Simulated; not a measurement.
## Two states of KCrF3

```yaml
crystal:
  lattice:
    - [-0.35465, 5.80274, -0.01556]
    - [2.66097, 2.89534, 4.23585]
    - [2.71506, 2.92174, -4.28816]
  atoms:
    - { symbol: F, position: [0.94888, 0.25646, 0.24929] }
    - { symbol: F, position: [0.04109, 0.77881, 0.75517] }
    - { symbol: F, position: [0.53954, 0.22754, 0.73844] }
    - { symbol: F, position: [0.53460, 0.74857, 0.20738] }
    - { symbol: F, position: [0.43249, 0.27568, 0.27950] }
    - { symbol: F, position: [0.55085, 0.75915, 0.71300] }
    - { symbol: Cr, position: [0.47696, 0.51203, 0.50094] }
    - { symbol: K, position: [0.00148, 0.22164, 0.76719] }
    - { symbol: K, position: [0.98981, 0.77925, 0.26966] }
    - { symbol: Cr, position: [0.49530, 0.01176, 0.99862] }
```

The numbers come from plane-wave PAW DFT: PBEsol, with U_eff = 4.67 eV on Cr d (all-electron-ortho-atomic projectors), 420 eV, 4×4×4 (shifted by 0.5, 0.5, 0 steps) k points, fermi-dirac occupations (width 0.1454 eV). Nothing was relaxed.

State A: Cr7 up, Cr10 up (collinear spin). State B: Cr7 up, Cr10 down (collinear spin).

Which state is lower, and how do they differ?

State A is lower by 3.7 meV an atom at zero smearing.

```tsv
state	free energy (meV/atom)	largest moment in a small sphere (μB)	net moment (μB/cell)	gap on mesh (eV)	pressure (GPa)	largest force (eV/Å)
A	0.0	3.03	8.00	2.62	4.2	2.10
B	3.7	3.01	0.00	3.36	4.2	2.05
```

Origin: a strained cell with displaced atoms, so it need not be a known compound. Caveats: an odd or shifted mesh can miss the band edges, so this level's true gap may be smaller; atoms or cell far from equilibrium.

Timing: of two timed runs behind this (inputs of 10 atoms), the shorter took 38 s of wall time and the longer 47 s, on 2 threads (processor not recorded). The program was a development build.
